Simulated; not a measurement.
**Eu8Pt15: a single-point run**

Aim: a sound single-point run of Eu8Pt15. The structure is shown as the input types it.

Program: an electronic-structure code. Level of theory: Kohn-Sham DFT, with the functional, basis and potentials that each input names. These are calculated values, not measurements.

2 further runs of the same task are left out: 2 set aside as unsound or not needed.

### Step 1. The system as given

Symmetry: R-3m, No. 166, trigonal system. The conventional cell has a = 11.020 Å, b = 11.020 Å, c = 13.497 Å, α = 90.00°, β = 90.00°, γ = 120.00°. Eu (site symmetry 3m) has 12 Pt at 3.21 to 3.24 Å and 4 Eu at 3.34 to 3.40 Å as nearest neighbours. Eu (site symmetry m) has 11 Pt at 3.21 to 3.25 Å and 4 Eu at 3.35 to 3.40 Å as nearest neighbours. Pt (site symmetry 2/m) is surrounded by 6 Pt at 2.76 Å. Pt (site symmetry m) is surrounded by 5 Pt at 2.70 to 2.77 Å. Around Pt (site symmetry 2) lie 6 Pt at 2.76 to 2.78 Å.

Coordinates:

```xyz
23
Lattice="7.7923 0.0000 0.0000 0.0000 -7.7923 0.0000 0.0000 0.0000 -7.7923" Properties=species:S:1:pos:R:3 pbc="T T T"
Eu    5.8330   -5.8555   -5.8555
Eu    1.9360   -1.9602   -5.8271
Eu    1.9360   -5.8271   -1.9602
Eu    5.8614   -1.9602   -1.9602
Eu    3.9074    0.0112    0.0112
Eu    0.0121   -3.8840   -0.0172
Eu    0.0121   -0.0172   -3.8840
Eu    3.8790   -3.8840   -3.8840
Pt    4.8702   -6.8183   -2.9221
Pt    4.8702   -2.9221   -6.8183
Pt    0.9740   -6.8183   -6.8183
Pt    1.0120   -0.9768   -0.9768
Pt    4.8702   -4.8558   -0.9884
Pt    4.8702   -0.9884   -4.8558
Pt    0.9361   -4.8675   -4.8675
Pt    2.9194   -2.8842   -0.9768
Pt    6.8326   -6.8183   -0.9884
Pt    6.8210   -2.9600   -4.8675
Pt    2.9078   -6.8183   -4.8558
Pt    2.9194   -0.9768   -2.8842
Pt    6.8210   -4.8675   -2.9600
Pt    6.8326   -0.9884   -6.8183
Pt    2.9078   -4.8558   -6.8183
```

### Step 2. Input and run

Input file input.yaml:

```yaml
crystal:
  lattice:
    - [7.7923088986, 0.0, 0.0]
    - [0.0, -7.7923088986, 0.0]
    - [0.0, 0.0, -7.7923088986]
  atoms:
    - { symbol: Eu, position: [0.748558749, 0.751441251, 0.751441251], spin: 7.41 }
    - { symbol: Eu, position: [0.2484441262, 0.2515558738, 0.7477977977], spin: 7.41 }
    - { symbol: Eu, position: [0.2484441262, 0.7477977977, 0.2515558738], spin: 7.41 }
    - { symbol: Eu, position: [0.7522022023, 0.2515558738, 0.2515558738], spin: 7.41 }
    - { symbol: Eu, position: [0.501441251, -0.001441251, -0.001441251], spin: 7.41 }
    - { symbol: Eu, position: [0.0015558738, 0.4984441262, 0.0022022023], spin: 7.41 }
    - { symbol: Eu, position: [0.0015558738, 0.0022022023, 0.4984441262], spin: 7.41 }
    - { symbol: Eu, position: [0.4977977977, 0.4984441262, 0.4984441262], spin: 7.41 }
    - { symbol: Pt, position: [0.625, 0.875, 0.375] }
    - { symbol: Pt, position: [0.625, 0.375, 0.875] }
    - { symbol: Pt, position: [0.125, 0.875, 0.875] }
    - { symbol: Pt, position: [0.1298675634, 0.1253501439, 0.1253501439] }
    - { symbol: Pt, position: [0.625, 0.6231576711, 0.1268423289] }
    - { symbol: Pt, position: [0.625, 0.1268423289, 0.6231576711] }
    - { symbol: Pt, position: [0.1201324366, 0.6246498561, 0.6246498561] }
    - { symbol: Pt, position: [0.3746498561, 0.3701324366, 0.1253501439] }
    - { symbol: Pt, position: [0.8768423289, 0.875, 0.1268423289] }
    - { symbol: Pt, position: [0.8753501439, 0.3798675634, 0.6246498561] }
    - { symbol: Pt, position: [0.3731576711, 0.875, 0.6231576711] }
    - { symbol: Pt, position: [0.3746498561, 0.1253501439, 0.3701324366] }
    - { symbol: Pt, position: [0.8753501439, 0.6246498561, 0.3798675634] }
    - { symbol: Pt, position: [0.8768423289, 0.1268423289, 0.875] }
    - { symbol: Pt, position: [0.3731576711, 0.6231576711, 0.875] }
basis:
  ecutwfc: 420
  xc_grid: 2
kpoints:
  mp_grid: { grid: [3, 3, 3], shift: [0.0, 0.0, 0.0] }
hamiltonian:
  xc: pbe96
scf:
  occupations: { method: gaussian, width: 0.05 }
  lower_state_search: "off"
  max_iter: 50
output:
  forces: true
  eigenvalues: true
magnetization:
  spin_polarized: true
```

On the command line:

```bash
$ dft run input.yaml --threads 8 --pin off --max-ram 14336MiB --backend cpu --events-out ev --progress --plain --runs-dir out
```

Q: Will this input give a usable result? If not, why, and what should change?

The program refused the input before any cycle. The line that matters: «line 36 column 7: hamiltonian.xc: unknown variant `pbe96`, expected one of `lda`, `lda-pw`, `pw92`, `pbe`, `pbesol`, `rpbe`, `revpbe`, `blyp`, ...»

In the input, hamiltonian.xc is pbe96. The method's name matches nothing in the program's list.

What to do: name a functional from the program's list.
